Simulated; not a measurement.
**HfCo₂, a known structure type with other elements, at an estimated volume**

```
Co Hf
1.0
     0.00000    3.48326    3.48326
     3.48326    0.00000    3.48326
     3.48326    3.48326    0.00000
Co Hf
4 2
Direct
  0.62500 0.62500 0.62500
  0.12500 0.62500 0.62500
  0.62500 0.62500 0.12500
  0.62500 0.12500 0.62500
  0.00000 0.00000 0.00000
  0.25000 0.25000 0.25000
```

Single point with PBE, spin-orbit coupling. Cutoff 420 eV, PAW datasets, 6×6×6 Γ-centred k mesh, fermi-dirac filling (width 0.1 eV).

Magnetic state (reached from a saved solution, and it need not be the lowest): Co1 along (-0.33, 0.48, 0.81), Co2 along (-0.33, 0.48, 0.81), Co3 along (-0.33, 0.48, 0.81), Co4 along (-0.33, 0.48, 0.81).

How large are the moments?

Co1 0.78, Co2 0.78, Co3 0.78, Co4 0.78 μB of spin moment in Bader basins; net size 2.72 μB a cell.

Is there a gap?

It is a metal, with about 7.6 states/eV a cell as the mean within 0.25 eV of the Fermi level, mostly Co d (78 %) and Hf d (14 %).

What does the stress say?

The pressure is -5.9 GPa (compression positive), so with the atoms held at these fractions the cell would first shrink.

What is the formation energy?

-0.36 eV an atom against the elements' usual phases (free molecules for gases, crystals otherwise, with no correction for O₂ or N₂), so it is bound against them; other compounds may still compete. Relaxing would lower it.

Origin: a known structure type with other elements, at an estimated volume, so it need not be a known compound. Caveats: the SCF threshold is loose for a stress.

Run time: the run behind this (6 atoms in its input) needed 15 min (wall time) on 2 threads (processor not recorded). The program was a development build.
